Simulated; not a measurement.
# CrB-type SrPb

Method: PBE, scalar-relativistic; no spin polarisation; PAW, 420 eV, 8×8×8 k-mesh, Gaussian smearing of 0.05 eV. The datasets are the program's generated set soft_2.

```
Sr Pb
1.0
     2.56139   -6.20141    0.00000
     2.56139    6.20141    0.00000
     0.00000    0.00000    4.71138
Sr Pb
2 2
Direct
  0.86662 0.13338 0.25000
  0.13338 0.86662 0.75000
  0.58459 0.41541 0.25000
  0.41541 0.58459 0.75000
```

The start was a prototype's sites filled with these elements; the Crystallography Open Database holds the compound in this structure.

The cell has space group Cmcm (read at 0.01 Å). In it the stress is 0.00, 0.00, 0.01, 0.00, 0.00, 0.00 GPa and the largest force component 0.005 eV/Å. Each change below starts from this cell, without further relaxation. Stress is in GPa, positive in compression, in the order xx, yy, zz, yz, xz, xy; energies are counted from the cell above and are free energies with the smearing's entropy, which match forces and stress in a metal.

Task: What happens when atom 4 (Pb) is moved by 0.05 Å along x?

Result: The energy changes by 2.8 meV per cell, and the force on it along the shift is -0.114 eV/Å (−F/u = 2.28 eV/Å²). Stress: 0.00, 0.01, 0.02, 0.00, 0.00, -0.04.
```
atom  Fx (eV/Å)      Fy     Fz
 Sr1      0.102   0.003  0.000
 Sr2      0.016  -0.004  0.000
 Pb3     -0.004  -0.003  0.000
 Pb4     -0.114   0.003  0.000
```
In a harmonic crystal the energy would rise by −½F·u = ½ × 2.28 × 0.05² eV = 2.8 meV, which matches.

Task: What happens when atom 4 (Pb) is moved by 0.12 Å along z?

Result: The energy changes by 29.3 meV per cell, and the force on it along the shift is -0.488 eV/Å (−F/u = 4.07 eV/Å²). Stress: 0.07, 0.08, 0.13, -0.53, 0.00, 0.00.
```
atom  Fx (eV/Å)      Fy      Fz
 Sr1      0.000   0.010   0.192
 Sr2      0.000  -0.005   0.001
 Pb3      0.000  -0.050   0.295
 Pb4      0.000   0.045  -0.488
```
In a harmonic crystal the energy would rise by −½F·u = ½ × 4.07 × 0.12² eV = 29.3 meV, which matches.

Task: What stress follows from an engineering strain of 2 % in xz, atoms carried along?

Result: 0.03, 0.01, 0.04, 0.00, -0.52, 0.00 GPa; the energy changes by 4.9 meV per cell.
The change of the stress over the strain gives a clamped-atom stiffness of about 26 GPa for this component.
In a harmonic crystal the energy would rise by V(½Cε² − σ₀ε), with σ₀ the stress of the unstrained cell, = 4.9 meV, which matches.

Task: A single strain component, atoms carried along, gave the stress 0.01, 0.01, 0.02, 0.00, -0.26, 0.00. Which component, and about how large?

Result: An engineering strain of 1 % in xz; the energy changes by 1.2 meV per cell.

Task: All atoms and the cell are disturbed at random:
```xyz
4
Lattice="2.6234 -6.1308 0.0381 2.5242 6.0898 0.0071 0.0416 -0.0118 4.6636" Properties=species:S:1:pos:R:3 pbc="T T T"
Sr    2.6707   -4.5661    1.2590
Sr    2.7111    4.5231    3.4776
Pb    2.5976   -1.0141    1.1497
Pb    2.3989    0.9516    3.5313
```
Give the energy change, the stress and the forces.

Result: 194.7 meV per cell; stress 0.77, 1.66, 1.83, -0.32, -0.32, 0.63 GPa.
```tsv
atom	Fx (eV/Å)	Fy	Fz
Sr1	-0.495	0.308	-0.089
Sr2	-0.563	-0.473	0.066
Pb3	0.371	-0.507	0.144
Pb4	0.688	0.671	-0.121
```

Task: All atoms and the cell are disturbed at random:
```xyz
4
Lattice="2.6114 -6.2296 0.0616 2.5697 6.2124 -0.0742 -0.0116 -0.0516 4.7242" Properties=species:S:1:pos:R:3 pbc="T T T"
Sr    2.5902   -4.3807    1.1135
Sr    2.4196    4.4500    3.5070
Pb    2.6621   -1.0272    1.1722
Pb    2.6673    0.8202    3.6308
```
Give the energy change, the stress and the forces.

Result: 272.5 meV per cell; stress -0.54, 1.13, 0.78, -0.15, 0.16, -0.09 GPa.
```tsv
atom	Fx (eV/Å)	Fy	Fz
Sr1	0.127	-0.490	0.316
Sr2	0.548	-0.010	-0.122
Pb3	-0.398	-0.507	0.387
Pb4	-0.277	1.007	-0.580
```

These numbers lack spin–orbit coupling. The relaxed cell is 5 % larger in volume than the cell of this structure in the Crystallography Open Database (35.66 Å³/atom, 1967).

Time and hardware: 7 timed runs behind this (PBE single point; inputs of 4 atoms) took 12 to 60 s of wall time each (median 28 s), on 2 threads of Intel Xeon 6975P-C (Granite Rapids). Launch command: `dft run input.yaml --threads 2 --pin off --max-ram 2662MiB --backend cpu --events-out ev --progress --plain --runs-dir out`. The hosts were shared, and the program was a development build.
